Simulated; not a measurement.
Calculated with an electronic-structure code: FeCO$_{3}$, settings compared

Launch command:

```bash
dft run input.yaml --threads 1 --pin off --max-ram 2560MiB --backend cpu --events-out ev --progress --plain --runs-dir out
```

Input:

```yaml
crystal:
  lattice:
    - [2.24593432, 3.89006661, 0.0]
    - [-2.24593432, 3.89006661, 0.0]
    - [0.0, -2.59337841, 4.85285687]
  atoms:
    - { symbol: Fe, position: [0.0, 0.0, 0.0] }
    - { symbol: Fe, position: [0.5, 0.5, 0.5] }
    - { symbol: C, position: [0.25, 0.25, 0.75] }
    - { symbol: C, position: [0.75, 0.75, 0.25] }
    - { symbol: O, position: [0.5276, 0.9724, 0.75] }
    - { symbol: O, position: [0.25, 0.5276, 0.75] }
    - { symbol: O, position: [0.9724, 0.25, 0.75] }
    - { symbol: O, position: [0.4724, 0.0276, 0.25] }
    - { symbol: O, position: [0.75, 0.4724, 0.25] }
    - { symbol: O, position: [0.0276, 0.75, 0.25] }
  symmetry: { tolerance: 0.0003 }
kpoints:
  mp_grid: { grid: [5, 5, 5], shift: [0, 0, 0] }
magnetization:
  spin_polarized: false
scf:
  occupations: { method: fermi_dirac, width: 0.0821 }
hamiltonian:
  pseudopotentials: { kind: paw }
  xc: r2scan
basis:
  ecutwfc: 500
output:
  forces: true
  stress: true
  eigenvalues: true
```

Origin of the cell: a known structure type with other elements, at an estimated volume, so it need not be a known compound.

Output of this run (shortened):

```
SCF iter   1: F=—  HF=-12882.435864 eV  Δρ=1.98e-2  dr2=1.49e-1  dr2_τ=1.45e0  defer=10
SCF iter   2: F=—  HF=-12882.802223 eV  Δρ=1.15e-2  dr2=3.31e-2  dr2_τ=6.01e-3  defer=35
SCF iter   3: F=—  HF=-12882.814160 eV  Δρ=5.13e-3  dr2=1.61e-2  dr2_τ=8.13e-4  defer=16
SCF iter   4: F=—  HF=-12882.810922 eV  Δρ=1.54e-3  dr2=7.12e-4  dr2_τ=1.37e-4  defer=16
SCF iter   5: F=—  HF=-12882.811030 eV  Δρ=3.86e-4  dr2=5.90e-5  dr2_τ=6.31e-6  defer=16
SCF iter   6: F=—  HF=-12882.811066 eV  Δρ=1.08e-4  dr2=4.37e-6  dr2_τ=5.67e-7  defer=16
SCF iter   7: F=—  HF=-12882.811066 eV  Δρ=4.10e-5  dr2=5.84e-7  dr2_τ=3.89e-8  defer=16
SCF iter   8: F=-12882.811066 eV  HF=-12882.811066 eV  Δρ=1.17e-5  dr2=5.30e-8  dr2_τ=3.64e-9
SCF 1 converged in 8 iterations: F = -12882.811066 eV  dr2 = 5.30e-8
SCF converged after 8 iterations
Free energy (F): -12882.811066 eV
Harris-Foulkes:  -12882.811066 eV  (|F-HF|=1.89e-8)
Internal energy: -12882.811030 eV  (E = F + TS)
E sigma→0 (E₀):  -12882.811048 eV
Entropy (-TS):   -0.000036 eV (-0.004 meV/atom)
Fermi energy:    11.470983 eV
--- Per-component energies (eV) ---
  E_band       = -755.020656
  E_kinetic    = 1947.147478
  E_local      = -7551.117036  (includes V_loc(G=0)·N_el)
  E_nonlocal   = 799.617979
  E_hartree    = 2976.970961
  E_xc         = -754.477291
  E_vxc        = -1090.515469  (∫ρ·V_xc dr)
  E_paw        = -3927.272358  (= ΣΔE_a)
  E_vpaw       = -885.291352  (= ΣTr[D̂ρ^β])
  E_aug_tail   = 0.006695  (compensation charges beyond the density's cutoff)
  E_vtau       = 71.188021  (kinetic-family band-sum trace: ∫τ·v_τ [+ j·A + Jᵃ·Aᵃ] dr)
  E_ewald      = -6372.867315
  E_core_change = -0.820143  (= ΣΔE_core)
  E_smearing   = -0.000036  (= −TS)
  Σ components = -12882.811066   (vs F -12882.811066, Δ=0.00e0)
--- Forces (eV/Å), atoms counted from 1 ---
  atom   1  Fe     0.000000    -0.000000     0.000000
[… 4 lines left out …]
  atom   6  O     -1.559889     2.701807     0.000000
  atom   7  O     -1.559889    -2.701807    -0.000000
  atom   8  O     -3.119779     0.000000     0.000000
  atom   9  O      1.559889    -2.701807    -0.000000
  atom  10  O      1.559889     2.701807     0.000000
  max |Σ_I F_I| component: 4.44e-16 eV/Å
--- Stress (GPa, compression-positive) ---
       16.517417      -0.000000       0.000000
        0.000000      16.517417       0.000002
        0.000000       0.000002      -7.922787
  P = ⅓ Tr σ = 8.3707 GPa (83.707 kbar)
```

The same input was run again with these changes:

1. `total_charge` default → -1; `scf.mixing.algorithm` default → broyden; `scf.mixing.beta` default → 0.1; `scf.mixing.ndim` default → 8; `basis.ecutwfc` 500 → "250 eV"
2. `magnetization` { spin_polarized: false } → { spin_polarized: true } (starts: ferro); `hamiltonian.hubbard` default → { sites: [{ species: Fe, l: d, u_eff: 1.0 }], double_counting: fll }; typed moments: Fe1 2, Fe2 3, C3 3, C4 1, O5 2, O6 1, O7 1, O8 3, O9 3, O10 3
3. `total_charge` default → -1; `basis.ecutrho_ratio` default → 9; `hamiltonian.dispersion` default → d4
4. `basis.ecutwfc` 500 → "450 eV"

```csv
run,end,SCF iterations,P (GPa),max force component (eV/Å),gap on mesh (eV),moment (μB),ΔE(σ→0) (meV/atom)
base,converged,8,8.37,3.120,1.79,–,0
1,converged,18,–,3.312,–,–,–
2,cut by time,27,–,–,–,–,–
3,converged,10,–,3.331,–,–,–
4,converged,8,8.40,3.122,1.79,–,1.84
```

Energies are compared only where functional, datasets, charge and starting cell are the same.

Not properties of the system: run 1 (too coarse or loose: `basis.ecutwfc` = "250 eV").

Run 1: charged cell with a uniform background, whose pressure depends on convention; no spin polarisation, so a magnetic state may lie lower; the cutoff lies below the datasets' advice; the k mesh is coarse if the cell is a metal.
Run 3: charged cell with a uniform background, whose pressure depends on convention; no spin polarisation, so a magnetic state may lie lower; the k mesh is coarse if the cell is a metal.
Run 4: the cutoff lies below the datasets' advice.

Time of the base run: 16 s on 1 thread of Arm Neoverse V1 (shared host), peak memory 0.63 GiB, from the program's own first density.
